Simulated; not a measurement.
System: LaN (rock salt type), 2 atoms in the cell.

```yaml
crystal:
  lattice:
    - [0.00000, 2.66000, 2.66000]
    - [2.66000, 0.00000, 2.66000]
    - [2.66000, 2.66000, 0.00000]
  atoms:
    - { symbol: La, position: [0.00000, 0.00000, 0.00000] }
    - { symbol: N, position: [0.50000, 0.50000, 0.50000] }
```
Lattice in Å, positions in fractions of it.

Code and potentials: all-electron PAW datasets made for this crystal, 260 eV. Settings: k-mesh 6×6×6 Γ-centred; Fermi–Dirac smearing of 0.02 eV; no spin polarisation; no spin–orbit coupling. For HSE06: exchange singularity: regularized.

Plain PBE gives:

```yaml
Pressure: -0.74 GPa
Gap_on_the_mesh: no clear gap
```

Problem. What changes under HSE06 (290 eV)?

Solution. The pressure goes down by 1.573 GPa to -2.315 GPa; gap on the mesh: 0.83 eV.

Problem. What changes under r²SCAN?

Solution. The pressure falls by 0.21 GPa to -0.95 GPa; gap on the mesh: 0.24 eV.

The stress includes the program's correction for the finite plane-wave basis.

A gap read on the mesh is an upper bound of this method's gap, since the mesh can miss a band edge. The k-mesh is modest, so these values aren't fully converged in k. Spin–orbit coupling is left out; with heavy elements it can shift the gap and split levels by tenths of an eV. The real crystal is a semiconductor; semilocal functionals such as PBE can close its gap, a known failure.
